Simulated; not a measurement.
The elements of this relaxed trial crystal are hidden behind letters.

```
lattice vectors (Å)
  -1.5125    5.1489    1.9616
   1.5125   -5.1489    1.9616
   1.5125    5.1489   -1.9616
fractional positions
X 0.6474 0.9108 0.7366
X 0.1742 0.9108 0.2634
X 0.5313 0.0313 0.5000
Z 0.0237 0.0237 0.0000
Q 0.0705 0.4412 0.6293
Q 0.8119 0.4412 0.3707
```

Computed with DFT PBE, scalar-relativistic, plane waves, PAW. Cutoff 420 eV, Γ-centred 12×12×12 mesh (6-atom cell), Gaussian smearing of 0.10 eV, no spin polarisation.

```
Space group                                 : Imm2 (No. 44)
Conventional cell                           : a = 3.025 Å, b = 10.298 Å, c = 3.923 Å
Volume per atom                             : 10.18 Å³
Density                                     : 3.30 g/cm³
Energy over the elements                    : −0.16 eV/atom
Gap on the 12×12×12 mesh of the 6-atom cell : 0 eV (a metal)
```

Energies are uncorrected and count from the elements' standard states at the same level.

Question: X is an s-block element of period 2, Z is a p-block element of period 4 and Q is a p-block element of period 2. Which elements are they?

Answer: X = Li, Z = Ge, Q = N, so the formula is Li3GeN2. Density times volume gives a mean mass of 3.30 × 10.18/1.6605 = 20.2 u per atom, and this set has 20.2 u. Li on a site of symmetry m has 3 N at 2.05–2.15 Å, 1 N at 2.36 Å and 5 Li at 2.48–2.49 Å; Ge has 4 N at 2.04 Å and 4 Li at 2.45–2.50 Å; N is surrounded by 2 Ge at 2.04 Å, 4 Li at 2.05–2.15 Å, 1 Li at 2.36 Å, 1 N at 2.66 Å and 1 Li at 2.67 Å; 1 more site not described. Other sets within the hints have nearly the same mass, so mass alone doesn't settle it; this one was computed.

An odd number of electrons in the primitive cell allows no gap without spin; a larger cell or a magnetic state could open one. A structure relaxed within its symmetry needn't be a true minimum. Another cell of the same search, in Cm, lies 215 meV/atom lower, so this cell isn't the stable form at this level.

Time and hardware: 3 of the runs behind this (PBE cell relaxation; inputs of 6 to 12 atoms) took 2.5 to 5.5 min of wall time each, on one thread of Intel Xeon Platinum 8259CL (Skylake/Cascade Lake). Launch command: `dft run input.yaml --threads 1 --pin off --max-ram 2560MiB --backend cpu --events-out ev --progress --plain --runs-dir out`. The hosts were shared with other jobs. The program was a development build.
